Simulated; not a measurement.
## Cd$_{3}$HgS$_{4}$ (P3m1)

Level of theory: DFT PBE, scalar-relativistic, plane waves, PAW.

Cutoff 420 eV; k points 12×12×4 on the computed 8-atom cell (Γ-centred); Gaussian smearing, width 0.02 eV; no spin polarisation.

The structure is relaxed at this level of theory with its symmetry kept, and needn't be the ground state of this composition.

Space group P3m1 (No. 156), trigonal, a = 4.208 Å, c = 13.694 Å. Around Cd on its first site lie 4 S at 2.57 Å; Cd on its second site has 4 S at 2.57 Å; around Cd on its third site lie 4 S at 2.57–2.58 Å; around Hg lie 4 S at 2.58–2.59 Å; S on its first site is surrounded by 3 Cd at 2.57 Å and 1 Hg at 2.59 Å; S on its second site has 4 Cd at 2.57 Å; 2 more sites not described.

* Volume per atom: 26.25 Å³
* Formation energy from the elements' standard states (uncorrected): -0.531 eV/atom
* Kohn–Sham band gap: 0.53 eV
* Orbital (Löwdin) character of the top 1 eV of the valence band: S 3p 88 %
* Orbital (Löwdin) character of the lowest 1 eV of the conduction band: S 3p 32 %, Hg 6s 27 %, Cd 5s 23 %, S 3s 15 %
* Bader charge by site (e): Cd (1 in the cell) 0.86, Cd (1 in the cell) 0.86, Cd (1 in the cell) 0.86, Hg (1 in the cell) 0.54, S (1 in the cell) -0.78, S (1 in the cell) -0.86, S (1 in the cell) -0.86, S (1 in the cell) -0.63

Spin-orbit coupling is left out, which matters for the bands of heavy elements.

The cell was found from a structure generator's guess, not taken from experiment. Kohn–Sham gaps at this level usually fall short of measured ones. Löwdin shares on free-atom orbitals overweight diffuse shells in the empty bands.

Wall times with 8 atoms in the input, where recorded: PBE cell relaxation, 8.8 min; PBE single point, 14 min. They ran on one thread of AMD EPYC (Zen 3). Launch command: `dft run input.yaml --threads 1 --pin off --max-ram 2560MiB --backend cpu --events-out ev --progress --plain --runs-dir out`. This isn't a like-for-like benchmark. The hosts were shared, so the times are rough. The program was a development build.
